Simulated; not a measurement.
Level of theory: DFT PBE, scalar-relativistic, plane waves, PAW. Settings: cutoff 420 eV, Γ-centred meshes spaced at most about 0.3 Å⁻¹, and about 0.25 Å⁻¹ or finer for metals (2π included), Gaussian smearing. No spin polarisation.

All energies are static (0 K, no zero-point motion).

Compare these two cells of GeF5, each relaxed at this level.

1.

Space group R-3m:H (No. 166). a = 5.579 Å, b = 5.579 Å, c = 7.804 Å, α = 90.00°, β = 90.00°, γ = 120.00°
```tsv
atom	site	symmetry	x	y	z
Ge	3a	-3m	0.0000	0.0000	0.0000
F	9d	.2/m	0.1667	0.3333	0.8333
F	6c	3m	0.3333	0.6667	0.0760
```

2.

Space group Cmmm (No. 65). a = 3.327 Å, b = 11.320 Å, c = 3.893 Å, α = 90.00°, β = 90.00°, γ = 90.00°
| atom | site | symmetry | x | y | z |
| --- | --- | --- | --- | --- | --- |
| Ge | 2a | mmm | 0.0000 | 0.0000 | 0.0000 |
| F | 4i | m2m | 0.0000 | 0.6069 | 0.0000 |
| F | 2c | mmm | 0.5000 | 0.0000 | 0.5000 |
| F | 4j | m2m | 0.5000 | 0.6114 | 0.5000 |

Question: Which would you expect to be lower, and how large is the difference?

Answer: Cell 1 is lower, by 0.37 eV/atom. Cell 1 has space group R-3m (No. 166), 11.7 Å³/atom and no gap on its mesh; cell 2 has space group Cmmm (No. 65), 12.2 Å³/atom and no gap. Counting F atoms around Ge (those within 1.25 times the shortest such distance or 1.15 times the sum of covalent radii, 1.27 where that leaves under three; a plus sign parts nearer from farther groups), cell 1 has Ge 6 and cell 2 has Ge 4+4+4. Cell 1 holds F–F pairs (shortest 1.42 Å); in cell 2 the shortest F–F distance is 2.09 Å. Both come from invented guesses.

Weakly bound directions are ill-defined at this level, which has no dispersion term (Cmmm), and this can change margins and order among such cells. In R-3m, Cmmm an odd number of electrons in the primitive cell allows no gap without spin; a larger cell or a magnetic state could open one. A magnetic state wasn't ruled out in cells without spin, among them R-3m, Cmmm. Cells relaxed within their symmetry can be saddle points.
